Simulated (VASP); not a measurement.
Set up this calculation in VASP 6.6.1, as the native input.

```
Task                   : single point
Functional             : PBEsol
Potentials or basis    : VASP PAW PBE potentials, release 64 (Ti_sv, P)
Cutoff                 : 520 eV
k mesh                 : 10 × 10 × 10
Occupations            : gaussian, width 0.05 eV
Spin                   : no spin polarisation
Dipole correction      : no
Further INCAR settings : ALGO = Normal; EDIFF = 1e-06; NBANDS = 16
```

The structure of TiP lies in POSCAR:

```
TiP
1.0
    0.0000000000      2.4765813110      2.4765813110
    2.4765813110      0.0000000000      2.4765813110
    2.4765813110      2.4765813110      0.0000000000
Ti P
1 1
Direct
    0.0000000000      0.0000000000      0.0000000000
    0.2500000000      0.2500000000      0.2500000000
```

The cell comes from a database or a generator and needn't be the stable form of this composition.

The input as run:

INCAR

```
SYSTEM = TiP
ALGO = Normal ; EDIFF = 1E-6
ENCUT = 520 ; GGA = PS
ISIF = 2 ; ISMEAR = 0
LASPH = .TRUE. ; LCHARG = .FALSE.
LREAL = .FALSE. ; LWAVE = .FALSE.
NBANDS = 16 ; NELM = 100
PREC = Accurate ; SIGMA = 0.05
```

KPOINTS

```
k-points
0
G
  10 10 10
  0 0 0
```

Potentials or basis: VASP PAW PBE potentials, release 64 (Ti_sv, P).

The run is started by

```console
$ cat potpaw_PBE.64/Ti_sv/POTCAR potpaw_PBE.64/P/POTCAR > POTCAR
$ mpirun -np 1 vasp_std > vasp.out
```

It gave:

- Pressure: 51.1 GPa
- Band gap on the k mesh: none (metal or under the smearing width)

Caveat: the pressure on the cell as given is tens of GPa; the PAW data sets were made with another functional, which shifts forces and pressure a little.

Run time: 31 s on 1 thread of AMD EPYC 7R13 Processor (Zen 3), with other jobs on the host, peak memory 0.13 GiB.
